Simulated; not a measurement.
Method: DFT PBE, scalar-relativistic, plane waves, PAW, and for the lanthanide a 4f-in-core norm-conserving potential. All cells share a 690 eV cutoff and Γ-centred k meshes spaced about 0.3 Å⁻¹ or finer (0.25 for metals, 2π included). No spin polarisation.

These are static total energies at zero pressure.

Two relaxed structures of Tm₂Te₃:

A.

```yaml
crystal:
  lattice:
    - [3.67282, 2.12050, 3.78174]
    - [-3.67282, 2.12050, 3.78174]
    - [0.00000, -4.24100, 3.78174]
  atoms:
    - { symbol: Tm, position: [0.31640, 0.31640, 0.31640] }
    - { symbol: Tm, position: [0.68360, 0.68360, 0.68360] }
    - { symbol: Te, position: [0.50000, 0.19292, 0.80709] }
    - { symbol: Te, position: [0.80709, 0.50000, 0.19292] }
    - { symbol: Te, position: [0.19292, 0.80709, 0.50000] }
```

B.

```yaml
crystal:
  lattice:
    - [2.16411, 1.24945, 11.01149]
    - [-2.16411, 1.24945, 11.01149]
    - [0.00000, -2.49890, 11.01149]
  atoms:
    - { symbol: Tm, position: [0.60638, 0.60638, 0.60638] }
    - { symbol: Tm, position: [0.39362, 0.39362, 0.39362] }
    - { symbol: Te, position: [0.22574, 0.22574, 0.22574] }
    - { symbol: Te, position: [0.77426, 0.77426, 0.77426] }
    - { symbol: Te, position: [0.00000, 0.00000, 0.00000] }
```

Question: Which would you expect to be lower, and how large is the difference?

Answer: B is lower, by 139 meV/atom. A has space group R32 (No. 155), 35.3 Å³/atom and a gap of 0.95 eV on its mesh; B has the tetradymite type, space group R-3m (No. 166), 35.7 Å³/atom and a gap of 1.08 eV. In A, Tm is surrounded by 6 Te at 3.06–3.07 Å; Te has 4 Tm at 3.06–3.07 Å. In B, Tm is surrounded by 3 Te at 2.95 Å and 3 Te at 3.20 Å; Te on a site of symmetry 3m is surrounded by 3 Tm at 2.95 Å; Te on a site of symmetry -3m is surrounded by 6 Tm at 3.20 Å. Both come from trial cells of a structure search.

No dispersion correction is applied, so the spacing and binding between layers, chains or molecules are poorly described (R-3m), and this can change margins and order among such cells. These runs have no spin–orbit coupling, which can matter for Te. Kohn–Sham gaps at this level usually fall short of measured ones. The missing spin–orbit coupling can work the other way here. Cells relaxed within their symmetry can be saddle points.

The lanthanide is trivalent by construction, without f bands, f moments or other valences.

Timing: of two of the runs behind this (PBE cell relaxation; inputs of 5 atoms), the shorter took 2.6 min of wall time and the longer 3.2 min, on one thread of Arm Neoverse V2. Launch command: `dft run input.yaml --threads 1 --pin off --max-ram 2816MiB --backend cpu --events-out ev --progress --plain --runs-dir out`. The hosts were shared with other jobs. The program was a development build.
